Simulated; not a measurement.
Theory: DFT PBE, scalar-relativistic, plane waves, PAW. All cells share a 420 eV cutoff and Γ-centred k meshes spaced about 0.3 Å⁻¹ or finer (0.25 for metals, 2π included). No spin polarisation in the final relaxations.

Temperature and zero-point effects are left out. All come from trial cells, and lower structures may exist.

Question: Order these relaxed structures of Cd₄Sb₂O by energy, lowest first, with the energy over the lowest of them.
A.

```
CELL_PARAMETERS angstrom
3.32578 0.00000 0.00000
-1.66289 2.88021 0.00000
0.00000 0.00000 16.62465
ATOMIC_POSITIONS crystal
Cd 0.66667 0.33333 0.08868
Cd 0.66667 0.33333 0.91163
Cd 0.66667 0.33333 0.58745
Cd 0.66667 0.33333 0.41269
Sb 0.33333 0.66667 0.24059
Sb 0.00000 0.00000 0.75801
O 0.00000 0.00000 0.00005
```

B.

```
CELL_PARAMETERS angstrom
-3.20949 3.20949 4.18528
3.20949 -3.20949 4.18528
3.20949 3.20949 -4.18528
ATOMIC_POSITIONS crystal
Cd 0.25082 0.74918 0.00000
Cd 0.74918 0.74918 0.49837
Cd 0.25082 0.25082 0.50163
Cd 0.74918 0.25082 0.00000
Sb 0.75000 0.25000 0.50000
Sb 0.25000 0.75000 0.50000
O 0.00000 0.00000 0.00000
```

C.

```
CELL_PARAMETERS angstrom
1.78983 1.03336 14.14049
-1.78983 1.03336 14.14049
0.00000 -2.06671 14.14049
ATOMIC_POSITIONS crystal
Cd 0.85889 0.85889 0.85889
Cd 0.14111 0.14111 0.14111
Cd 0.69730 0.69730 0.69730
Cd 0.30270 0.30270 0.30270
Sb 0.58092 0.58092 0.58092
Sb 0.41908 0.41908 0.41908
O 0.00000 0.00000 0.00000
```

D.

```
CELL_PARAMETERS angstrom
-2.31283 2.31283 8.01052
2.31283 -2.31283 8.01052
2.31283 2.31283 -8.01052
ATOMIC_POSITIONS crystal
Cd 0.25000 0.75000 0.50000
Cd 0.75000 0.25000 0.50000
Cd 0.50000 0.00000 0.50000
Cd 0.00000 0.50000 0.50000
Sb 0.36427 0.36427 0.00000
Sb 0.63573 0.63573 0.00000
O 0.00000 0.00000 0.00000
```

Answer: D (0 meV/atom), C (16 meV/atom), A (50 meV/atom), B (69 meV/atom). Forms: D I4/mmm; C R-3m; A P3m1; B I4/mmm. Counting Cd or Sb atoms around O (for each partner element, those within 1.25 times its shortest distance or 1.15 times the sum of covalent radii, where it is the nearest in units of that sum or under 1.3): D has O 4; C has O 6; A has O 6; B has O 4.

These runs have no spin–orbit coupling, which can matter for Sb. Cells relaxed within their symmetry can be saddle points. Some structure types and database cells were kept out of the candidates from the start, so a known form may be missing.

Run times: 8 of the runs behind this (PBE cell relaxation; inputs of 7 atoms) took 42 s to 14 min of wall time each (median 2 min), on one thread of Arm Neoverse V2. Launch command: `dft run input.yaml --threads 1 --pin off --max-ram 2560MiB --backend cpu --events-out ev --progress --plain --runs-dir out`. The hosts were shared, and the program was a development build.
